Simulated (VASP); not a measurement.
# YP (rocksalt), PBEsol single-point calculation: VASP's output and the unnamed code's

POSCAR

```
Y  P
 1.0000000000000000
    -0.0000000000000000    2.8419402380467380    2.8419402380467380
     2.8419402380467380    0.0000000000000000    2.8419402380467380
     2.8419402380467380    2.8419402380467380   -0.0000000000000000
 Y   P
   1   1
Cartesian
 -0.0000000000000000 -0.0000000000000000 -0.0000000000000000
  2.8419402380467385  2.8419402380467385  2.8419402380467385
```

VASP ran with the recommended PBE PAW datasets (16 valence electrons in the cell).

From OUTCAR

```
k-points           NKPTS =     29   k-points in BZ     NKDIM =     29   number of bands    NBANDS=     15

   NELECT =      16.0000    total number of electrons

   dimension x,y,z NGX =    30 NGY =   30 NGZ =   30
   dimension x,y,z NGXF=    60 NGYF=   60 NGZF=   60

  energy-cutoff  :      520.00
  volume of cell :       45.91
      direct lattice vectors                 reciprocal lattice vectors
     0.000000000  2.841940238  2.841940238    -0.175936142  0.175936142  0.175936142
     2.841940238  0.000000000  2.841940238     0.175936142 -0.175936142  0.175936142
     2.841940238  2.841940238  0.000000000     0.175936142  0.175936142 -0.175936142

 k-points in reciprocal lattice and weights: KPOINTS created by Atomic Simulation Env
   0.00000000  0.00000000  0.00000000       0.002
   0.12500000  0.00000000  0.00000000       0.016
   0.25000000  0.00000000  0.00000000       0.016
   0.37500000  0.00000000  0.00000000       0.016
   0.50000000  0.00000000  0.00000000       0.008
   0.12500000  0.12500000  0.00000000       0.012
   0.25000000  0.12500000  0.00000000       0.047
   0.37500000  0.12500000  0.00000000       0.047
   ...

 E-fermi :   4.1498

 k-point     1 :       0.0000    0.0000    0.0000
  band No.  band energies     occupation
      1     -37.7057      2.00000
      2     -17.6525      2.00000
      3     -17.6525      2.00000
      4     -17.6525      2.00000
      5      -6.0467      2.00000
      6       4.7008      0.00000
      7       4.7008      0.00000
      8       4.7008      0.00000
      9       5.7632      0.00000
     10       5.7632      0.00000
     11       5.7632      0.00000
     12       6.4920      0.00000
     13       6.4920      0.00000
     14       8.5768      0.00000
     15      12.4429      0.00000

 k-point     2 :       0.1250    0.0000    0.0000
  band No.  band energies     occupation
      1     -37.7032      2.00000
      2     -17.6917      2.00000
      3     -17.6562      2.00000
      4     -17.6562      2.00000
      5      -5.8554      2.00000
      6       3.5295      2.00000
      7       3.9671      1.99978
      8       3.9671      1.99978
      9       6.0741      0.00000
     10       6.0741      0.00000
     11       6.1626      0.00000
     12       7.4572      0.00000
     13       7.4572      0.00000
     14       9.4439      0.00000
     15      13.0441      0.00000

 k-point     3 :       0.2500    0.0000    0.0000
  band No.  band energies     occupation
      1     -37.6972      2.00000
      2     -17.7842      2.00000
      3     -17.6650      2.00000
      4     -17.6650      2.00000
      5      -5.3452      2.00000
      6       1.8926      2.00000
      7       3.0745      2.00000
      8       3.0745      2.00000
      9       6.5427      0.00000
     10       6.7778      0.00000
     11       6.7778      0.00000
     12       9.1982      0.00000
     13       9.1982      0.00000
     14      10.7770      0.00000
     15      13.5865      0.00000

 k-point     4 :       0.3750    0.0000    0.0000
  band No.  band energies     occupation
      1     -37.6911      2.00000
      2     -17.8740      2.00000
      3     -17.6739      2.00000
      4     -17.6739      2.00000
      5      -4.7228      2.00000
      6       0.5832      2.00000
      7       2.4989      2.00000
      8       2.4989      2.00000
      9       7.2325      0.00000
     10       7.7710      0.00000
     11       7.7710      0.00000
     12      10.0411      0.00000
     13      10.9603      0.00000
     14      10.9603      0.00000
     15      13.0595      0.00000

 k-point     5 :       0.5000    0.0000    0.0000
  band No.  band energies     occupation
      1     -37.6887      2.00000
      2     -17.9104      2.00000
      3     -17.6775      2.00000
      4     -17.6775      2.00000
      5      -4.4043      2.00000
      6       0.0406      2.00000
      7       2.3029      2.00000
      8       2.3029      2.00000
      9       8.1820      0.00000
     10       8.4212      0.00000
     11       8.4212      0.00000
     12       8.7239      0.00000
     13      11.5212      0.00000
     14      11.5212      0.00000
     15      12.5345      0.00000

 k-point     6 :       0.1250    0.1250    0.0000
  band No.  band energies     occupation
      1     -37.7024      2.00000
      2     -17.6893      2.00000
      3     -17.6647      2.00000
      4     -17.6647      2.00000
      5      -5.8044      2.00000
      6       3.0348      2.00000
      7       4.1497      1.00236
      8       4.1497      1.00236
      9       5.3606      0.00000
     10       6.6308      0.00000
     11       6.7828      0.00000
     12       6.7828      0.00000
     13       7.5998      0.00000
     14      10.0545      0.00000
     15      13.2539      0.00000

 ...

  Total       -1.0482186     -1.0482186     -1.0482186      0.0000000      0.0000000      0.0000000
  in kB      -36.5836982    -36.5836982    -36.5836982      0.0000000      0.0000000      0.0000000
  external PRESSURE =     -36.5836982 kB  Pullay stress =       0.0000000 kB

 POSITION                                       TOTAL-FORCE (eV/Angst)
 -----------------------------------------------------------------------------------
      0.00000      0.00000      0.00000         0.000000     -0.000000     -0.000000
      2.84194      2.84194      2.84194        -0.000000      0.000000      0.000000
 -----------------------------------------------------------------------------------
    total drift:                               -0.000000      0.000000      0.000000

  FREE ENERGIE OF THE ION-ELECTRON SYSTEM (eV)
  ---------------------------------------------------
  free  energy   TOTEN  =       -15.9188589101 eV

  energy  without entropy=      -15.9182007525  energy(sigma->0) =      -15.91852983
```

Datasets and cutoffs are each program's own. VASP's cell holds 16 valence electrons and the unnamed code's 16. The unnamed code's stress includes a Pulay correction; VASP's doesn't.

**Question.** What does the unnamed code give for the same cell and level of theory?

**Answer.** gap between bands v and c -0.88 eV (bands overlap: a metal); least direct gap 0.20 eV; pressure -3.6 GPa.

The unnamed code printed

```
SCF 1 converged in 6 iterations: F = -4538.463370 eV  dr2 = 6.33e-10
  greatest PAW one-centre occupation: 0.992 electrons in one spin orbital (limit 2), on the Y atom at site 0 (counted from 0), in its partial waves of l = 0
NSCF: frozen V_eff on 6 k-points
SCF converged after 6 iterations
Free energy (F): -4538.463370 eV
Harris-Foulkes:  -4538.463370 eV  (|F-HF|=2.81e-10)
Internal energy: -4538.462710 eV  (E = F + TS)
E sigma→0 (E₀):  -4538.463040 eV
Entropy (-TS):   -0.000659 eV (-0.330 meV/atom)
Fermi energy:    9.075232 eV
--- Per-component energies (eV) ---
  E_band       = -99.339467
  E_kinetic    = 375.136930
  E_local      = -638.617906  (includes V_loc(G=0)·N_el)
  E_nonlocal   = 85.292554
  E_hartree    = 200.662387
  E_xc         = -233.863820
  E_vxc        = -260.358818  (∫ρ·V_xc dr)
  E_paw        = -3327.504350  (= ΣΔE_a)
  E_vpaw       = -62.116838  (= ΣTr[D̂ρ^β])
  E_aug_tail   = 0.000006  (compensation charges beyond the density's cutoff)
  E_ewald      = -999.763379
  E_core_change = 0.194869  (= ΣΔE_core)
  E_smearing   = -0.000659  (= −TS)
  E_closure    = 0.000000  (closes the sum)
  Σ components = -4538.463370   (vs F -4538.463370, Δ=0.00e0)
--- Forces (eV/Å), atoms counted from 1 ---
  atom   1  Y     -0.00000000     0.00000000     0.00000000
  atom   2  P      0.00000000    -0.00000000     0.00000000
  max |Σ_I F_I| component: 3.32e-30 eV/Å
--- Stress (GPa, compression-positive) ---
       -3.648917      -0.000000       0.000000
        0.000000      -3.648917       0.000000
        0.000000       0.000000      -3.648917
  P = ⅓ Tr σ = -3.6489 GPa (-36.489 kbar)
--- Band table (eV; the first three rows and the last of 29) ---
  k-point 0: bands = ["-32.7558", "-12.7101", "-12.7101", "-12.7101", "-1.1097", "9.6255", "9.6255", "9.6255", "10.6906", "10.6906", "10.6906", "11.4191"]
  k-point 1: bands = ["-32.7533", "-12.7493", "-12.7138", "-12.7138", "-0.9197", "8.4565", "8.8933", "8.8933", "11.0015", "11.0015", "11.0899", "12.3815"]
  k-point 2: bands = ["-32.7473", "-12.8420", "-12.7227", "-12.7227", "-0.4130", "6.8219", "8.0013", "8.0013", "11.4704", "11.7052", "11.7052", "14.1180"]
  k-point 28: bands = ["-32.7334", "-12.8571", "-12.8571", "-12.8034", "0.2204", "6.9367", "6.9367", "6.9684", "12.1044", "12.1044", "13.2114", "14.1797"]
```

Run time: the PBEsol single point behind this (2 atoms in its input) took 24 s of wall time on one MPI rank of Intel Xeon Platinum 8488C. Launch command: `mpirun -np 1 vasp_std`. The host was shared, so the time is rough.
